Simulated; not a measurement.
# TiTe: settings compared

The command:

```bash
dft run input.yaml --threads 1 --pin off --max-ram 2560MiB --backend cpu --events-out ev --progress --plain --runs-dir out
```

input.yaml:

```yaml
crystal:
  lattice:
    - [0.0, 3.0596036, 3.0596036]
    - [3.0596036, 0.0, 3.0596036]
    - [3.0596036, 3.0596036, 0.0]
  atoms:
    - { symbol: Ti, position: [0.0, 0.0, 0.0], spin: 1.6 }
    - { symbol: Te, position: [0.5, 0.5, 0.5] }
kpoints:
  mp_grid: { grid: [5, 5, 5], shift: [0, 0, 0] }
magnetization:
  spin_polarized: true
scf:
  occupations: { method: fermi_dirac }
hamiltonian:
  pseudopotentials: { kind: paw }
  xc: pbe
basis:
  ecutwfc: 420
output:
  forces: true
  stress: true
  eigenvalues: true
relax:
  max_steps: 40
  cell: {}
```

Origin of the cell: a known structure type with other elements, at an estimated volume, so it need not be a known compound.

The smearing width isn't typed, so it takes its default of 0.1 eV.

Output of this run (shortened):

```
Pseudopotentials: kind: paw
Pseudopotential: Ti, paw, valence charge 12, recommended cutoff 420 eV (normal), Ti.paw
Pseudopotential: Te, paw, valence charge 16, recommended cutoff 420 eV (normal), Te.paw
Functional definition: PBE
  exchange = pbe_x(kappa = kappa, mu = beta*pi^2/3)
  correlation = pbe_c(beta = beta)
Crystal: 2 atoms, lattice volume = 57.283 Å³
Basis set: ecut = 420 eV, 1139 PW (Γ), exchange–correlation on 60×60×60 points (8 copies of the dense FFT grid, shifted against one another)
Bands: 19, of which v1, the nominal top of the filled ones, is band 14 counted from 1 (13 counted from 0)
Symmetry: 48 space group operations
Space group: Fm-3m (ITA 225), of the structure as read, at distance tolerance 3.9e-5 Å
Magnetic group: BNS 225.116 (UNI 1618), of the structure as read, at distance tolerance 3.9e-5 Å
[… 7 lines left out …]
Starting moments: Σ|m| = 1.6 μB on 1 of 2 sites
Functional: x = pbe(κ = 0.804, μ = 0.219515), c = pbe(β = 0.066725)
SCF iter   1: F=—  HF=-9479.811016 eV  Δρ=9.54e-3  dr2=7.50e-2  dr2_m=1.36e-2  M=1.620 μB ∫|m|=1.687 μB
SCF iter   2: F=—  HF=-9479.880829 eV  Δρ=8.57e-3  dr2=4.30e-2  dr2_m=1.27e-2  M=1.706 μB ∫|m|=1.786 μB
SCF iter   3: F=—  HF=-9479.943769 eV  Δρ=8.71e-3  dr2=3.21e-2  dr2_m=1.57e-2  M=1.786 μB ∫|m|=1.877 μB
SCF iter   4: F=—  HF=-9480.036048 eV  Δρ=6.62e-3  dr2=1.71e-2  dr2_m=9.61e-3  M=1.869 μB ∫|m|=1.982 μB
SCF iter   5: F=—  HF=-9480.066072 eV  Δρ=9.53e-4  dr2=8.93e-4  dr2_m=1.11e-4  M=1.903 μB ∫|m|=2.036 μB
SCF iter   6: F=—  HF=-9480.066930 eV  Δρ=5.54e-4  dr2=3.33e-4  dr2_m=2.85e-5  M=1.902 μB ∫|m|=2.035 μB
SCF iter   7: F=—  HF=-9480.067249 eV  Δρ=2.37e-4  dr2=5.85e-5  dr2_m=5.73e-6  M=1.903 μB ∫|m|=2.035 μB
SCF iter   8: F=—  HF=-9480.067267 eV  Δρ=4.39e-5  dr2=3.51e-6  dr2_m=1.44e-7  M=1.903 μB ∫|m|=2.035 μB
SCF iter   9: F=—  HF=-9480.067278 eV  Δρ=5.48e-5  dr2=5.10e-6  dr2_m=1.61e-7  M=1.903 μB ∫|m|=2.035 μB
SCF iter  10: F=—  HF=-9480.067279 eV  Δρ=1.03e-5  dr2=1.36e-7  dr2_m=1.24e-8  M=1.903 μB ∫|m|=2.035 μB
SCF iter  11: F=-9480.067279 eV  HF=-9480.067279 eV  Δρ=2.45e-6  dr2=1.13e-8  dr2_m=4.27e-10  M=1.903 μB ∫|m|=2.035 μB
relax step   1: F+E_penalty+E_count = -9480.067279 eV  Δ(F+E_penalty+E_count) = +0.000e0 eV  max|allowed force component| = 0.0 eV/Å  Δτ_max = 0.0000 Å  P = -7.367 GPa  Ω = 57.283 Å³  (11 SCF […]
relax step   2: F+E_penalty+E_count = -9480.331437 eV  Δ(F+E_penalty+E_count) = -2.642e-1 eV  max|allowed force component| = 0.0 eV/Å  Δτ_max = 0.0000 Å  P = -2.862 GPa  Ω = 49.307 Å³  energy […]
relax step   3: F+E_penalty+E_count = -9480.357052 eV  Δ(F+E_penalty+E_count) = -2.561e-2 eV  max|allowed force component| = 0.0 eV/Å  Δτ_max = 0.0000 Å  P = +1.490 GPa  Ω = 45.311 Å³  energy […]
relax step   4: F+E_penalty+E_count = -9480.361270 eV  Δ(F+E_penalty+E_count) = -4.219e-3 eV  max|allowed force component| = 0.0 eV/Å  Δτ_max = 0.0000 Å  P = -0.300 GPa  Ω = 46.560 Å³  energy […]
relax step   5: F+E_penalty+E_count = -9480.361521 eV  Δ(F+E_penalty+E_count) = -2.508e-4 eV  max|allowed force component| = 0.0 eV/Å  Δτ_max = 0.0000 Å  P = +0.004 GPa  Ω = 46.328 Å³  energy […]
relax step   6: F+E_penalty+E_count = -9480.360020 eV  Δ(F+E_penalty+E_count) = +1.502e-3 eV  max|allowed force component| = 0.0 eV/Å  Δτ_max = 0.0000 Å  P = +0.001 GPa  Ω = 46.328 Å³  stress off target by 9.63e-4 GPa […]
SCF 6 converged in 9 iterations: F = -9480.360020 eV  dr2 = 6.52e-12
basis re-selected at this cell: Δ(F+E_penalty+E_count) = +1.502e-3 eV, ΔP = -0.003 GPa vs the last step (what re-selecting the basis moved, of the pressure what is left beyond the Pulay corre […]
SCF converged after 9 iterations
Magnetization: 1.1938 μB (14.5969 up, 13.4031 down)
Absolute magnetization: 1.2619 μB (∫|ρ↑−ρ↓|, with the PAW one-centre terms)
Spin contamination: 0.0092 ħ² per cell (⟨S²⟩ above its minimum at these occupations)
Per-site moments (μB) at R_I (Å): [(1.012160, 1.175873), (-0.028537, 1.175873)]
Free energy (F): -9480.360020 eV
Harris-Foulkes:  -9480.360020 eV  (|F-HF|=1.09e-11)
Internal energy: -9480.246172 eV  (E = F + TS)
E sigma→0 (E₀):  -9480.303096 eV
Entropy (-TS):   -0.113848 eV (-56.924 meV/atom)
Fermi energy:    12.822754 eV
--- Per-component energies (eV) ---
  E_band       = -386.431685
  E_kinetic    = 454.184995
  E_local      = -1953.581406  (includes V_loc(G=0)·N_el)
  E_nonlocal   = -298.045297
  E_hartree    = 1095.953773
  E_xc         = -221.782260
  E_vxc        = -226.275522  (∫ρ·V_xc dr)
  E_paw        = -5712.507215  (= ΣΔE_a)
  E_vpaw       = -554.621921  (= ΣTr[D̂ρ^β])
  E_aug_tail   = -0.000025  (compensation charges beyond the density's cutoff)
  E_ewald      = -2844.468736
  E_smearing   = -0.113848  (= −TS)
  Σ components = -9480.360020   (vs F -9480.360020, Δ=0.00e0)
--- Forces (eV/Å), atoms counted from 1 ---
  atom   1  Ti    -0.000000     0.000000     0.000000
  atom   2  Te     0.000000     0.000000    -0.000000
  max |Σ_I F_I| component: 0.0 eV/Å
--- Stress (GPa, compression-positive) ---
        0.000963       0.000000      -0.000000
        0.000000       0.000963       0.000000
       -0.000000       0.000000       0.000963
  P = ⅓ Tr σ = 0.0010 GPa (0.010 kbar)
--- Relaxed structure (5 steps of the walk, 5 accepted, 1 SCFs on fresh bases) ---
  F+E_penalty+E_count = -9480.360020 eV   max|allowed force component| = 0.0 eV/Å   (the final SCF, on the basis selected at the relaxed cell)
  cell:  # Å, volume = 46.3276 Å³
    - [0.0, 2.850602, 2.850602]
    - [2.850602, 0.0, 2.850602]
    - [2.850602, 2.850602, 0.0]
  atoms:
    - { symbol: Ti, position: [0.0, 0.0, 0.0] }
    - { symbol: Te, position: [0.5, 0.5, 0.5] }
```

The same input was run again with these changes:

1. `basis.ecutwfc` 420 → "300 eV"; `hamiltonian.dispersion` default → d4
2. `crystal.symmetry` default → { detect: false }; `basis.ecutwfc` 420 → "200 eV"
3. `magnetization` { spin_polarized: true } → default (starts: off); typed moments: none
4. `kpoints.mp_grid.grid` [5, 5, 5] → [1, 1, 1]; `scf.max_iter` default → 60

| run | end | SCF iterations | volume (Å³/atom) | max force component (eV/Å) | moment (μB) | ΔE(σ→0) (meV/atom) |
| --- | --- | --- | --- | --- | --- | --- |
| base | converged | 51 | 23.16 | 0.000 | 1.19 | 0 |
| 1 | converged | 150 | 22.23 | 0.000 | 1.04 | – |
| 2 | relaxation steps ran out | 278 | – | – | – | – |
| 3 | converged | 36 | 22.62 | 0.000 | – | 2.09 |
| 4 | converged | 237 | 84.32 | 0.000 | 4.97 | 3666.94 |

Energies are compared only where functional, datasets, charge and starting cell are the same.

Run 3, 4 relaxed to another structure than the base run, so its differences aren't those of the setting alone.

Not properties of the system: run 1 (too coarse or loose: `basis.ecutwfc` = "300 eV"), run 4 (one k-point for a small cell).

Caveats of the base run: no spin-orbit coupling, though heavy elements are present; one start, so the magnetic state may not be the lowest; the k mesh is coarse if the cell is a metal; the relaxation held the start's symmetry, so the end may be a saddle point.

Run 1: the cutoff lies below the datasets' advice.
Run 3: no moments, though an odd count or open d shells may carry them.
Run 4: the program can leave such a cell on a higher state.

Time of the base run: 10 s on 1 thread of Arm Neoverse V2 (shared host), peak memory 0.32 GiB, from the program's own first density.
